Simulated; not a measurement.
This is a zone-centre phonon calculation by perturbation theory with a PAW code on tetragonal HfO2 (relaxed group P4_2/nmc); the level of theory is PBEsol. Cell and atoms come from a relaxation with PBEsol.

Input (YAML):
```yaml
crystal:
  lattice:
    - [3.5670962752, 0.0, 0.0]
    - [0.0, 3.5670962752, 0.0]
    - [0.0, 0.0, 5.1660594455]
  atoms:
    - { symbol: Hf, position: [0.0, 0.0, 0.0] }
    - { symbol: Hf, position: [0.5, 0.5, 0.5] }
    - { symbol: O, position: [0.0, 0.5, 0.2999008886] }
    - { symbol: O, position: [0.0, 0.5, 0.7999008886] }
    - { symbol: O, position: [0.5, 0.0, 0.7000991114] }
    - { symbol: O, position: [0.5, 0.0, 0.2000991114] }
kpoints:
  mp_grid: { grid: [6, 6, 4] }
hamiltonian:
  xc: pbesol
scf:
  occupations: { method: fixed }
phonons:
  method: dfpt
  dielectric: true
  qpoints: [[0, 0, 0]]
  rigid_motions: translations
```

Q: It ran on 1 × NVIDIA H100 80GB HBM3 with 2 threads of AMD EPYC 7R13 Processor (Zen 3) (shared host), load about 0.9 per core. About how long did it take, and how much host memory at the peak?

A: About 100 s, with a peak of 2.1 GiB.

Q: What does the program print?

A: What the program printed (shortened):
```
Pseudopotential: Hf, paw, valence charge 26, recommended cutoff 420 eV (normal)
Pseudopotential: O, paw, valence charge 6, recommended cutoff 420 eV (normal)
Functional definition: PBEsol
Crystal: 6 atoms, lattice volume = 65.734 Å³
Basis set: ecut = 420 eV, 1277 PW (Γ)
Bands: 46, of which v1, the nominal top of the filled ones, is band 38 counted from 1 (37 counted from 0)
Symmetry: 16 space group operations
k-points: 76 of 144 (irreducible under 1 space group operation, time reversal used)
Free energy (F): -33450.303457 eV
Fermi energy:    15.004563 eV
--- Per-component energies (eV) ---
  E_band       = 83.726450
  E_kinetic    = 1543.981417
  E_local      = -11603.139402
  E_nonlocal   = -2281.180280
  E_hartree    = 5314.886308
  E_xc         = -887.340212
  E_vxc        = -906.828960
  E_paw        = -14222.982058
  E_vpaw       = 2701.110976
  E_ewald      = -11317.182614
  E_core_change = 2.643335
--- Phonons (Γ-DFPT): 5 representative perturbations + reference ---
  Γ frequencies (cm⁻¹): 0.00 0.00 0.00 78.00 78.00 99.27 99.27 222.84 297.53 314.71 440.36 440.36 457.09 457.09 589.95 650.21 662.62 662.62
  ε∞ (high-frequency dielectric tensor):
        5.347829     0.000000     0.000000
        0.000000     5.347829     0.000000
        0.000000     0.000000     4.845581
  ε⁰ (static dielectric tensor: ions relaxed, cell fixed):
      114.007242     0.000000     0.000000
        0.000000   114.007242     0.000000
        0.000000     0.000000    17.943156
  ε⁰ − ε∞ (ionic part):
      108.659413     0.000000     0.000000
        0.000000   108.659413     0.000000
        0.000000     0.000000    13.097575
  Born effective charges Z* (e; rows j = field, columns β = displacement):
    site 0:
         5.54741    0.00000    0.00000
         0.00000    5.54741    0.00000
         0.00000    0.00000    4.84879
    site 1:
         5.54741    0.00000    0.00000
         0.00000    5.54741    0.00000
         0.00000    0.00000    4.84879
    site 2:
        -3.43724    0.00000    0.00000
         0.00000   -2.11018    0.00000
         0.00000    0.00000   -2.42440
    site 3:
        -2.11018    0.00000    0.00000
         0.00000   -3.43724    0.00000
         0.00000    0.00000   -2.42440
    site 4:
        -2.11018    0.00000    0.00000
         0.00000   -3.43724    0.00000
         0.00000    0.00000   -2.42440
    site 5:
        -3.43724    0.00000    0.00000
         0.00000   -2.11018    0.00000
         0.00000    0.00000   -2.42440
  ε∞ is read to err by 1.6e-2, Z* by 2.8e-2 e
  optical modes at Γ without the LO–TO term, one row a degenerate level:
      ω (cm⁻¹)  modes    IR ((D/Å)²/amu)
         78.00      2            38.6820
         99.27      2             0.0000
        222.84      1             0.0000
        297.53      1             0.0000
        314.71      1            39.9808
        440.36      2             0.0000
        457.09      2            71.0606
        589.95      1             0.0000
        650.21      1             0.0000
        662.62      2             0.0000
  optical modes at Γ + LO–TO along q̂ = [1.0000, 0.0000, 0.0000]:
      ω (cm⁻¹)  modes    IR ((D/Å)²/amu)
         78.00      1            19.3410
         99.27      2             0.0000
        222.84      1             0.0000
        234.47      1             2.8325
        297.53      1             0.0000
        314.71      1            39.9808
        440.36      2             0.0000
        457.09      1            35.5303
        589.95      1             0.0000
        650.21      1             0.0000
        662.62      2             0.0000
        702.11      1            52.0388
  optical modes at Γ + LO–TO along q̂ = [0.0000, 1.0000, 0.0000]: as above
  optical modes at Γ + LO–TO along q̂ = [0.0000, 0.0000, 1.0000]:
      ω (cm⁻¹)  modes    IR ((D/Å)²/amu)
         78.00      2            38.6820
         99.27      2             0.0000
        222.84      1             0.0000
        297.53      1             0.0000
        440.36      2             0.0000
        457.09      2            71.0606
        589.95      1             0.0000
        605.61      1            39.9808
        650.21      1             0.0000
        662.62      2             0.0000
```
The trailing digits, and the zero of the energies, depend on the potentials and thresholds.

All optical modes at Γ are real, from 78 to 663 cm⁻¹ without the longitudinal term; this says nothing of other wave vectors. With the long-range field the highest mode reaches 702 cm⁻¹. The electronic dielectric tensor ε∞ is 5.35 along x and y, 4.85 along z. With the ions relaxed, ε⁰ is 114 along x and y, 18 along z. Born charges, averaged over directions: Hf +5.31, O -2.66 e. The program notes that the ground state's band table doesn't vouch for all the bands that the response reads.

Computed, not measured; no magnetism was allowed, and whether the structure is a known phase isn't checked.
